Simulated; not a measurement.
Computed with an electronic-structure code, DFT PBE, scalar-relativistic, plane waves, PAW. All cells share a 420 eV cutoff and Γ-centred k meshes spaced at most about 0.3 Å⁻¹ (about 0.25 or finer for metals, 2π included). No spin polarisation.

These are static total energies at zero pressure.

Question: Order these relaxed structures of BeCd4Te by energy, lowest first, with the energy over the lowest of them.
A.

```
CELL_PARAMETERS angstrom
3.87462 0.00000 0.00000
0.00000 3.87462 0.00000
0.00000 0.00000 21.17357
ATOMIC_POSITIONS crystal
Be 0.50000 0.50000 0.00000
Be 0.00000 0.00000 0.00000
Cd 0.50000 0.00000 0.24498
Cd 0.50000 0.00000 0.39277
Cd 0.00000 0.50000 0.30851
Cd 0.00000 0.50000 0.45968
Cd 0.50000 0.00000 0.69149
Cd 0.50000 0.00000 0.54033
Cd 0.00000 0.50000 0.75502
Cd 0.00000 0.50000 0.60723
Te 0.50000 0.00000 0.92698
Te 0.00000 0.50000 0.07301
```

B.

```
CELL_PARAMETERS angstrom
6.08243 0.00000 0.00000
-3.04121 5.26753 0.00000
0.00000 0.00000 4.41370
ATOMIC_POSITIONS crystal
Be 0.00000 0.00000 0.00000
Cd 0.33333 0.66667 0.00000
Cd 0.68320 0.84160 0.50000
Cd 0.15840 0.84160 0.50000
Cd 0.15840 0.31680 0.50000
Te 0.66667 0.33333 0.00000
```

Answer: A (0 meV/atom), B (351 meV/atom). Forms: A P4/nmm; B P-6m2. Both come from invented guesses.

These runs have no spin–orbit coupling, which can matter for Te. Cells relaxed within their symmetry can be saddle points. Some candidate types were left out of the draw beforehand, so a known form may be missing.
